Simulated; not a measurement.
LaSb in the rocksalt structure was relaxed with 5 functionals, cell and atoms free, the symmetry of the start kept (meshes: PBE 6×6×6, r2SCAN 6×6×6, PBEsol 6×6×6, LDA 6×6×6, HSE06 4×4×4). (Simulation; spin polarisation is off.)

The PBE result:
```cif
data_structure
_symmetry_space_group_name_H-M 'Fm-3m'
_symmetry_Int_Tables_number 225
_cell_length_a 6.5527
_cell_length_b 6.5527
_cell_length_c 6.5527
_cell_angle_alpha 90.000
_cell_angle_beta 90.000
_cell_angle_gamma 90.000
_cell_volume 281.35
loop_
_atom_site_label
_atom_site_type_symbol
_atom_site_symmetry_multiplicity
_atom_site_Wyckoff_symbol
_atom_site_fract_x
_atom_site_fract_y
_atom_site_fract_z
_atom_site_occupancy
La1 La 4 a 0.00000 0.00000 0.00000 1
Sb1 Sb 4 b 0.50000 0.00000 0.00000 1
```

It is cubic, Fm-3m (No. 225); a = 6.553 Å in the conventional setting, 35.17 Å³ an atom. La is surrounded by 6 Sb at 3.28 Å; Sb is surrounded by 6 La at 3.28 Å.

Task: What lattice does HSE06 give?

Result: a = 6.533 Å; the volume differs by -0.9 % from PBE's. Around La lie 6 Sb at 3.27 Å; around Sb lie 6 La at 3.27 Å.

Task: How does the cell change with r2SCAN?

Result: a = 6.563 Å; the volume differs by +0.5 % from PBE's. La is surrounded by 6 Sb at 3.28 Å; Sb is surrounded by 6 La at 3.28 Å.

Task: Held at the r2SCAN cell, what mean stress do LDA and PBE find, and does its sign point to their own minimum?

Result: Yes. LDA -3.84 GPa, and its relaxed volume is -7.0 % from r2SCAN's; PBE -0.26 GPa, and its relaxed volume is -0.5 % from r2SCAN's. Compression counts positive, so a positive stress asks for a larger cell.

The cell is metallic with PBE, r2SCAN, PBEsol, LDA, HSE06, and these meshes limit the relaxed cells of a metal.

Wall time of the runs with 2 atoms in the input: LDA single point, 1.2 s; PBE band structure, 1.8 s; PBEsol relaxation, 3.8 s; LDA relaxation, 4.1 s; PBE relaxation, 5.1 s; r2SCAN relaxation, 7.8 s; HSE06 relaxation, 53 s. They ran on 2 threads (processor not recorded). Launch command: `dft run input.yaml --threads 2 --pin off --max-ram 2211MiB --backend cpu --events-out ev --progress --plain --runs-dir out`. Each time covers all that its run computed. The program was a development build.
